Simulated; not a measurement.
Computed with DFT PBE, scalar-relativistic, plane waves, PAW. Settings: cutoff 420 eV, Γ-centred meshes spaced at most about 0.3 Å⁻¹, and about 0.25 Å⁻¹ or finer for metals (2π included), Gaussian smearing. No spin polarisation.

Temperature and zero-point effects are left out.

Two forms of YTl4 were relaxed alike.

A.

```
CELL_PARAMETERS angstrom
-2.17003 2.17003 8.41467
2.17003 -2.17003 8.41467
2.17003 2.17003 -8.41467
ATOMIC_POSITIONS crystal
Y 0.00000 0.00000 0.00000
Tl 0.75000 0.25000 0.50000
Tl 0.25000 0.75000 0.50000
Tl 0.40717 0.40717 0.00000
Tl 0.59283 0.59283 0.00000
```

B.

```
CELL_PARAMETERS angstrom
7.60820 0.00000 0.00000
-3.80410 6.58889 0.00000
0.00000 0.00000 3.41863
ATOMIC_POSITIONS crystal
Y 0.00000 0.00000 0.50000
Tl 0.33333 0.66667 0.00000
Tl 0.80114 0.19886 0.00000
Tl 0.80114 0.60227 0.00000
Tl 0.39773 0.19886 0.00000
```

Task: Which form is favoured at zero pressure, and by what margin per atom?

Result: A is lower, by 8 meV/atom. A has space group I4/mmm (No. 139), 31.7 Å³/atom and no gap on its mesh; B has space group P-6m2 (No. 187), 34.3 Å³/atom and no gap. Counting all near atoms (those within 1.25 times the shortest distance at each site; a plus sign parts nearer from farther groups; a slash parts the counts of unlike sites), A has Y 8, Tl 4+4/9 and B has Y 8, Tl 2+6/6+2. The denser one is the lower, and pressure would at first widen the difference. Even the lower one lies +0.08 eV/atom against the reference forms of the elements (uncorrected), so neither is stable at this level. Both come from invented guesses. The lowest form computed isn't among them: it has Y and Tl ordered on fcc sites, space group C2/m (No. 12), 28.6 Å³/atom and lies 188 meV/atom below the best shown.

The k mesh leaves some 4 meV/atom of noise in the energy of each metallic cell. Spin–orbit coupling, which can matter for Tl, is left out. Cells relaxed within their symmetry can be saddle points. Some types were kept out of the candidates beforehand, so the set may lack a known form.
